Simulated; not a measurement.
An input:

```yaml
crystal:
  lattice:
    - [2.5469999121, 0.0, 0.0]
    - [-1.273499956, 2.2057666273, 0.0]
    - [0.0, 0.0, 8.3093227984]
  atoms:
    - { symbol: Rh, position: [0.0, 0.0, 1.0] }
    - { symbol: Rh, position: [0.0, 0.0, 0.5] }
    - { symbol: Rh, position: [0.3333333333, 0.6666666667, 0.25] }
    - { symbol: Rh, position: [0.6666666667, 0.3333333333, 0.75] }
hamiltonian:
  xc: lda
  pseudopotentials:
    kind: paw
    paw:
      Rh: "pseudopotentials/Rh.paw"
basis:
  ecutwfc: 420
  fft_grid_basis: typed
kpoints:
  mp_grid: { grid: [15, 15, 4], shift: [0, 0, 0] }
magnetization:
  spin_polarized: false
scf:
  occupations: { method: fermi_dirac, width: 0.1 }
  lower_state_search: "off"
output:
  stress: true
  write_density: true
  write_potential: true
  elf: true
  volumetric_format: npy
```

Output

```
Warning: the record states the generating functional pbe (its physics header spells it `PBE`), which answers neither for hamiltonian.xc's functional nor for the lda family's — results may be inconsistent (PPs are generated against a specific XC)
Engine: dft, aarch64-unknown-linux-gnu
Pseudopotentials: kind: paw
Pseudopotential: Rh, paw, valence charge 17, recommended cutoff 420 eV (normal) 
Functional definition: SPW92
  exchange = slater_x
  correlation = pw_c
Crystal: 4 atoms, lattice volume = 46.683 Å³
Basis set: ecut = 420 eV, 921 PW (Γ)
Bands: 41, of which v1, the nominal top of the filled ones, is band 34 counted from 1 (33 counted from 0)
Symmetry: 24 space group operations
Space group: P63/mmc (ITA 194), of the structure as read, at distance tolerance 3.6e-5 Å
k-points: 81 of 900
Non-local potential: Rh, projectors of the file, l = 0: 3, l = 1: 2, l = 2: 2, l = 3: 1
PAW form: soft (Blöchl's): semilocal exchange-correlation on the pseudo side does not see the compensation charge
PAW frozen core: Rh, regenerated for the run's functional, and the local potential with it (the file was generated under x = pbe(κ = 0.804, μ = 0.2195149727645171), c = pbe(β = 0.06672455060314922))
PAW one-centre angular grid: Rh, 590 points (default); XC on 64 Gauss nodes
Initial density: superposition of atomic densities (neutral atoms: chi_scale 0, normalization atom), corrected by the library's trained network
Initial wavefunctions: pseudopotential atomic-orbital guess
Functional: x = slater, c = lda
SCF iter   1: F=—  HF=-25113.644200 eV  |F-HF|=—  |Δ(HF+E_count)|=         —  Δρ=1.32e-2  dr2=4.28e-2  ethr=1.77e-3  ⟨swp⟩=5.9  Hψ=11900  notcnv=0  defer=8
SCF iter   2: F=—  HF=-25113.636515 eV  |F-HF|=—  |Δ(HF+E_count)|=   7.69e-3  Δρ=6.70e-3  dr2=9.48e-3  ethr=6.30e-5  ⟨swp⟩=2.2  Hψ=5406  notcnv=0  defer=17
SCF iter   3: F=—  HF=-25113.634518 eV  |F-HF|=—  |Δ(HF+E_count)|=   2.00e-3  Δρ=9.25e-4  dr2=1.37e-4  ethr=1.39e-5  ⟨swp⟩=2.0  Hψ=4666  notcnv=0  defer=17
SCF iter   4: F=—  HF=-25113.634533 eV  |F-HF|=—  |Δ(HF+E_count)|=   1.52e-5  Δρ=1.13e-4  dr2=5.99e-6  ethr=2.02e-7  ⟨swp⟩=2.5  Hψ=5956  notcnv=0  defer=17
SCF iter   5: F=—  HF=-25113.634533 eV  |F-HF|=—  |Δ(HF+E_count)|=   2.82e-7  Δρ=3.31e-5  dr2=5.12e-7  ethr=8.81e-9  ⟨swp⟩=2.2  Hψ=5575  notcnv=0  defer=17
SCF iter   6: F=-25113.634533 eV  HF=-25113.634533 eV  |F-HF|=1.31e-8  |Δ(HF+E_count)|=   9.00e-8  Δρ=5.65e-6  dr2=1.94e-8  ethr=1.47e-10  ⟨swp⟩=10.0  Hψ=21191  notcnv=0
SCF 1 converged in 6 iterations: F = -25113.634533 eV  dr2 = 1.94e-8
SCF converged after 6 iterations
Free energy (F): -25113.634533 eV
Harris-Foulkes:  -25113.634533 eV  (|F-HF|=1.31e-8)
Internal energy: -25113.497636 eV  (E = F + TS)
E sigma→0 (E₀):  -25113.566085 eV
Entropy (-TS):   -0.136896 eV (-34.224 meV/atom)
Fermi energy:    27.221838 eV
--- Per-component energies (eV) ---
  E_band       = -57.881715
  E_kinetic    = 2322.687947
  E_local      = -5468.815819  (includes V_loc(G=0)·N_el)
  E_nonlocal   = 1443.464821
  E_hartree    = 1935.198196
  E_xc         = -893.395435
  E_vxc        = -1127.001427  (∫ρ·V_xc dr)
  E_paw        = -13857.410337  (= ΣΔE_a)
  E_vpaw       = -1098.612314  (= ΣTr[D̂ρ^β])
  E_aug_tail   = 0.003145  (compensation charges beyond the density's cutoff)
  E_ewald      = -10597.720083
  E_core_change = 2.489929  (= ΣΔE_core)
  E_smearing   = -0.136896  (= −TS)
  E_closure    = -0.000000  (closes the sum)
  Σ components = -25113.634533   (vs F -25113.634533, Δ=0.00e0)
--- Stress (GPa, compression-positive) ---
       55.045851       0.000000       0.000000
        0.000000      55.045851       0.000000
        0.000000       0.000000      55.816959
  P = ⅓ Tr σ = 55.3029 GPa (553.029 kbar)
--- Band table (eV; the first three rows and the last of 81) ---
  k-point 0: bands = ["-52.1038", "-51.9988", "-51.9794", "-51.8727", "-20.6394", "-20.0135", "-20.0074", "-19.5279", "-19.5279", "-19.4544", "-19.4544", "-19.4279", "-19.4279", "-19.3531", "-19.3531", "-19.3490", "17.9018", "19.5096", "19.7871", "19.8160", "23.0935", "23.0935", "23.1580", "23.1581", "23.1581", "23.1973", "23.2014", "23.6455", "23.6455", "23.7941", "23.7941", "25.3434", "25.3434", "26.1007", "26.1007", "26.7910", "26.7910", "27.7629", "27.8030", "27.8030", "37.5638"]
  k-point 1: bands = ["-52.0952", "-52.0341", "-51.9439", "-51.8815", "-20.5926", "-20.2547", "-19.7614", "-19.5215", "-19.5215", "-19.4766", "-19.4766", "-19.4054", "-19.4054", "-19.4006", "-19.3597", "-19.3597", "18.0879", "19.2951", "19.5686", "19.8734", "22.8103", "23.1123", "23.1490", "23.1490", "23.2205", "23.2205", "23.5569", "23.5569", "23.6902", "23.6902", "24.2636", "25.4747", "25.4747", "25.9998", "25.9998", "26.9622", "26.9622", "27.1455", "27.6697", "27.6697", "38.3059"]
  k-point 2: bands = ["-52.0707", "-52.0707", "-51.9067", "-51.9067", "-20.4583", "-20.4583", "-19.5464", "-19.5464", "-19.5033", "-19.5033", "-19.5033", "-19.5033", "-19.3783", "-19.3783", "-19.3783", "-19.3783", "18.6054", "18.6054", "19.7211", "19.7211", "22.9168", "22.9168", "23.2734", "23.2734", "23.2734", "23.2734", "23.5002", "23.5002", "23.5002", "23.5002", "25.7521", "25.7521", "25.7521", "25.7521", "25.7531", "25.7531", "27.3328", "27.3328", "27.3328", "27.3328", "40.0173"]
  k-point 80: bands = ["-51.8273", "-51.8273", "-51.8081", "-51.8081", "-20.3401", "-20.3401", "-20.2930", "-20.2930", "-20.1153", "-20.1153", "-20.0813", "-20.0813", "-19.6877", "-19.6877", "-19.6719", "-19.6719", "20.4976", "20.4976", "21.3567", "21.3567", "21.8223", "21.8223", "21.9993", "21.9993", "23.1654", "23.1654", "23.1880", "23.1880", "24.8938", "24.8938", "25.7824", "25.7824", "27.3881", "27.3881", "27.7214", "27.7214", "35.0964", "35.0964", "35.3253", "35.3253", "36.2106"]
```

Command:

```sh
dft run input.yaml --threads 2 --pin off --max-ram 5120MiB --backend cpu --events-out ev --progress --plain --runs-dir out
```

On 2 threads of Arm Neoverse V2 (shared host) this took about 3.8 s of wall time and 7.3 s of CPU time.
